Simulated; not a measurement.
## Two states of GdAg

```xyz
2
Lattice="3.6465 0.0187 0.0433 0.0187 3.6370 0.0029 0.0433 0.0029 3.5715" Properties=species:S:1:pos:R:3 pbc="T T T"
Ag    0.3569    3.4769    0.4853
Gd    1.8547    1.6299    1.5963
```

Single point with r2SCAN. Cutoff 500 eV, PAW datasets, 5×5×5 (shifted by 0.5, 0, 0.5 steps) k mesh, gaussian filling (width 0.1637 eV).

State A: Gd2 up (collinear spin). State B: no moments (no spin polarisation).

Question: Compare the two self-consistent states.

Answer: State A is lower by 3958.9 meV an atom at zero smearing; in free energy at this smearing B lies +3954.9 meV an atom from A.

```
state  free energy (meV/atom)  largest moment in a small sphere (μB)  net moment (μB/cell)  gap on mesh (eV)  pressure (GPa)  largest force (eV/Å)
    A                     0.0                                   7.08                  7.51             metal            12.1                  3.14
    B                  3954.9                                   0.00                  0.00             metal            13.0                  3.09
```

Origin: a cell with some sites substituted, so it need not be a known compound. Caveats: the k mesh is coarse if the cell is a metal; atoms or cell far from equilibrium; wide smearing; f shells without a U or exact exchange are poorly placed; open f shell without moments.

Cost: of two timed runs behind this (inputs of 2 atoms), the shorter took 83 s of wall time and the longer 2.6 min, on one thread (processor not recorded). The program was a development build.
